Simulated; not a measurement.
Runs of the program on MgSe. Symmetry: P-6m2, No. 187, hexagonal system. Conventional cell: a = 4.490 Å, b = 4.490 Å, c = 2.759 Å, α = 90.00°, β = 90.00°, γ = 120.00°. Mg (site symmetry -6m2) is surrounded by 2 Mg at 2.76 Å and 6 Se at 2.94 Å. Se (site symmetry -6m2) is surrounded by 2 Se at 2.76 Å and 6 Mg at 2.94 Å. The cell was built by a generator and needn't be a form met in nature.

```csv
task,level,cell,k mesh,cutoff (eV),smearing,points for each segment of the path,atoms under strain,gap on the mesh (eV),pressure (GPa),relaxed volume (Å³/atom)
phonons,LDA,as given,5 × 5 × 7,420,fermi-dirac 0.05 eV,-,-,none,-,-
band structure,r2SCAN,as given,7 × 7 × 10,500,fermi-dirac 0.05 eV,14,-,none,(a),-
band structure,BLYP,as given,7 × 7 × 10,420,fermi-dirac 0.05 eV,14,-,none,5.2,-
single point,PBE,as given,7 × 7 × 10,420,gaussian 0.012 eV,-,-,none,2.7,-
elastic constants,LDA,as given,5 × 5 × 7,420,fermi-dirac 0.05 eV,-,relaxed,none,0.8,-
relaxation of cell and atoms,BLYP,relaxed,7 × 7 × 10,420,fermi-dirac 0.05 eV,-,-,(b),0.0,22.74
relaxation of cell and atoms,revPBE,relaxed,7 × 7 × 10,420,fermi-dirac 0.05 eV,-,-,(c),0.0,22.38
```

Alike in all rows: potentials or basis built-in PAW; no spin polarisation.

Q: Estimate the missing entries.

A: (a) 1.8; (b) 0.85; (c) 0.81.

Caveats: the PAW data sets come from PBE, with cores solved anew for the run's functional, which leaves a small shift of forces and pressure (some runs); odd divisions of the mesh miss points on the zone boundary, where band edges often lie, so the gap on the mesh can be too wide (some runs); the plane-wave basis is chosen anew once the cell has moved, so the energies of steps on either side of that aren't comparable (some runs); the elastic tensor has a negative eigenvalue, so either the cell is unstable as it stands or the mesh is too thin (some runs).

A k mesh can miss the band edges, and the runs leave out spin-orbit coupling on Se.

A gap of «none» marks a metal or a gap under the smearing width.

Wall times: PBE single point (2 atoms), 2.7 s; BLYP band structure (2 atoms), 4.9 s; LDA phonon run, 6.2 s; r2SCAN band structure (2 atoms), 13 s; LDA elastic-constant run (2 atoms), 17 s; revPBE cell relaxation (2 atoms), 29 s; BLYP cell relaxation (2 atoms), 29 s. They ran on 2 threads of Arm Neoverse V2. Launch command: `dft run input.yaml --threads 2 --pin off --max-ram 5632MiB --backend cpu --events-out ev --progress --plain --runs-dir out`. The times give a sense of scale, and aren't a controlled comparison. The hosts were shared, so the times are rough. The program was a development build.
